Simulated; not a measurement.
# ThSb2 (UAs2 type): zero-pressure volume and bulk modulus with r²SCAN

An exercise on one series of results from a longer session: the logs are not shown, and one member is left open.

Method: DFT r²SCAN, scalar-relativistic, plane waves, PAW.

2 further runs of the same task are left out: 1 that didn't finish, 1 set aside as unsound or not needed.

## The structure to begin with

The structure is tetragonal, space group P4/nmm (No. 129). Conventional cell: a = 4.389 Å, b = 4.389 Å, c = 9.021 Å, α = 90.00°, β = 90.00°, γ = 90.00°. Th (site symmetry 4mm) is surrounded by 9 Sb at 3.20 to 3.33 Å. Sb (site symmetry 4mm) has 5 Th at 3.20 to 3.24 Å as nearest neighbours. Sb (site symmetry -4m2) is surrounded by 4 Sb at 3.10 Å and 4 Th at 3.33 Å.

Structure file:

```cif
data_structure
_symmetry_space_group_name_H-M 'P4/nmm:1'
_symmetry_Int_Tables_number 129
_cell_length_a 4.3894
_cell_length_b 4.3894
_cell_length_c 9.0206
_cell_angle_alpha 90.000
_cell_angle_beta 90.000
_cell_angle_gamma 90.000
_cell_volume 173.80
loop_
_atom_site_label
_atom_site_type_symbol
_atom_site_symmetry_multiplicity
_atom_site_Wyckoff_symbol
_atom_site_fract_x
_atom_site_fract_y
_atom_site_fract_z
_atom_site_occupancy
Th1 Th 2 c 0.50000 0.00000 0.27748 1
Sb1 Sb 2 c 0.50000 0.00000 0.63663 1
Sb2 Sb 2 a 0.00000 0.00000 0.00000 1
```

At PBE, an earlier run found 2.26 GPa for this cell of 28.966 Å³/atom (6×6×4 mesh), a metal on this mesh.

The first run:

input.yaml reads:

```yaml
crystal:
  lattice:
    - [4.3893744029, 0.0, 0.0]
    - [0.0, 4.3893744029, 0.0]
    - [0.0, 0.0, 9.0206124074]
  atoms:
    - { symbol: Th, position: [0.5, 0.0, 0.2774785315] }
    - { symbol: Th, position: [0.0, 0.5, 0.7225214685] }
    - { symbol: Sb, position: [0.5, 0.0, 0.6366286468] }
    - { symbol: Sb, position: [0.0, 0.5, 0.3633713532] }
    - { symbol: Sb, position: [0.0, 0.0, 0.0] }
    - { symbol: Sb, position: [0.5, 0.5, 0.0] }
basis:
  ecutwfc: 500
  ecutrho_ratio: 4
kpoints:
  mp_grid: { grid: [6, 6, 4] }
hamiltonian:
  xc: r2scan
scf:
  occupations: { method: gaussian, width: 0.05 }
output:
  forces: true
  stress: true
  eigenvalues: true
relax:
  f_tol: 0.02
  max_steps: 40
  cell: { stress_tol: 0.2, fix: [volume] }
```

The run is started by

```console
$ dft run input.yaml --threads 8 --pin off --max-ram 12288MiB --backend cpu --events-out ev --progress --plain --runs-dir out
```

Among the steps run: At the given cell; Stepping to 29.449 Å³/atom; Stepping to 29.878 Å³/atom; Volume × 0.98 of the new zero; Volume × 1.02 of the new zero; Volume × 0.96 of the new zero; Volume × 1.04 of the new zero.

One table of the session follows, with a row left open; its other results are not shown here.

It belongs to the step «Energy and pressure against volume». 

```
volume (Å³/atom)  energy (meV/atom)  pressure (GPa)
          28.682              12.05            3.36
          29.280               2.88            1.59
          29.878               0.00           -0.01
          30.475                  ?               ?
          31.073              10.62           -2.75
```

Q: Estimate the row for volume (Å³/atom) = 30.475 from the others.

Worked estimate for «energy (meV/atom)». A straight line through the neighbours (29.878, 0.00) and (31.073, 10.62) gives 0.00 + (10.62 − 0.00) × (30.475 − 29.878) / (31.073 − 29.878) = 5.31; a parabola fitted to 3 rows on both sides gives 2.58.

The run gave: energy (meV/atom): 2.76; pressure (GPa): -1.45. In «energy (meV/atom)» the line misses by +2.55 and the parabola by -0.18.

Wall times with 6 atoms in the input, where recorded: r2SCAN fixed-volume relaxation (7 runs), 15 to 23 s each; PBE fixed-volume relaxation, 24 s. They ran on 8 threads of Arm Neoverse V2. This isn't a like-for-like benchmark. The hosts were shared with other jobs. The program was a development build.
